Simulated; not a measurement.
All numbers below come from DFT PBE, scalar-relativistic, plane waves, PAW, and for the lanthanide a 4f-in-core norm-conserving potential. The screen uses 660 eV, coarse Γ-centred meshes (up to 0.6 Å⁻¹ on the start cell), Gaussian smearing of 0.2 eV, tolerances of 0.08 eV/Å and 0.8 GPa and 16 steps at most, with the symmetry of each start kept. No spin polarisation. Energies are free energies per atom, good to about 0.1 eV/atom between metallic cells, end volumes are rough, and groups of ends are read at 0.1 Å.

Two unrelaxed guesses for Pr4Sb:

A.

```
CELL_PARAMETERS angstrom
5.43235 0.00000 0.00000
0.00000 5.43235 0.00000
0.00000 0.00000 5.14284
ATOMIC_POSITIONS crystal
Pr 0.74014 0.74014 0.50000
Pr 0.25986 0.25986 0.50000
Pr 0.74014 0.25986 0.50000
Pr 0.25986 0.74014 0.50000
Sb 0.00000 0.00000 0.00000
```

B.

```
CELL_PARAMETERS angstrom
6.90310 0.00000 0.00000
0.00000 6.90310 0.00000
0.00000 0.00000 3.79650
ATOMIC_POSITIONS crystal
Pr 0.80043 0.80043 0.50000
Pr 0.19957 0.19957 0.50000
Pr 0.19957 0.80043 0.50000
Pr 0.80043 0.19957 0.50000
Sb 0.50000 0.50000 0.50000
```

Question: Compare their energies before and after the relaxation.

Answer: As given, B is lower by 0.62 eV/atom. Relaxed, A is lower by 0.31 eV/atom, so the order turns round. A goes from P4/mmm at 30.4 Å³/atom to P4/mmm at 39.0 Å³/atom and gains 1.41 eV/atom. B goes from P4/mmm at 36.2 Å³/atom to P4/mmm at 39.8 Å³/atom and gains 0.47 eV/atom. The closest pair in A goes from Pr–Pr at 2.61 Å to Pr–Sb at 3.16 Å. The closest pair in B goes from Pr–Pr at 2.76 Å to Pr–Sb at 3.02 Å. At the end: counting Pr atoms around Sb (those within 1.25 times the shortest such distance or 1.15 times the sum of covalent radii, 1.27 where that leaves under three), A has Sb 8 and B has Sb 4.

Spin–orbit coupling, which can matter for Sb, is left out.

The lanthanide is trivalent by construction, without f bands, f moments or other valences.

Two of the runs behind this (PBE cell relaxation; inputs of 5 atoms) needed 45 s of wall time each, on one thread of Arm Neoverse V2. Launch command: `dft run input.yaml --threads 1 --pin off --max-ram 2816MiB --backend cpu --events-out ev --progress --plain --runs-dir out`. The hosts were shared, so the times are rough. The program was a development build.
